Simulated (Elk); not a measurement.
## A metal with nuclear charge 49.00 (In)

Elk 11.2.3 (with local patches), all-electron APW+lo, PBE, scalar-relativistic bands, R·Kmax = 7.5, lmax = 8, energies extrapolated to zero smearing, Fermi–Dirac smearing of 0.054 eV, spheres of 2.60 bohr, meshes bcc 14×14×14, fcc 14×14×14, hcp 13×13×7; all structures at 28.89 Å³/atom, hcp at c/a = 1.62. For eight real non-magnetic metals such differences agreed with a second LAPW code within 2 meV/atom on the same meshes, but the meshes themselves leave up to 10 meV/atom. N(EF) comes from the interpolated density of states. The volume was set, not relaxed.

**Question.** Which structure is lowest at this volume?

**Answer.** fcc, 4 meV/atom below hcp, too close to call on these meshes:

```tsv
structure	E − E(bcc, no spin) (meV/atom)	N(EF), interpolated DOS (states/eV/atom)
bcc	0.0	0.47
fcc	-8.4	0.43
hcp	-4.4	0.47
```

Run times: 3 timed runs behind this needed 20 to 41 s of wall time each, on one thread of Intel Xeon Platinum 8259CL (Skylake/Cascade Lake). Launch command: `OMP_NUM_THREADS=1 elk`. The hosts were shared with other jobs.
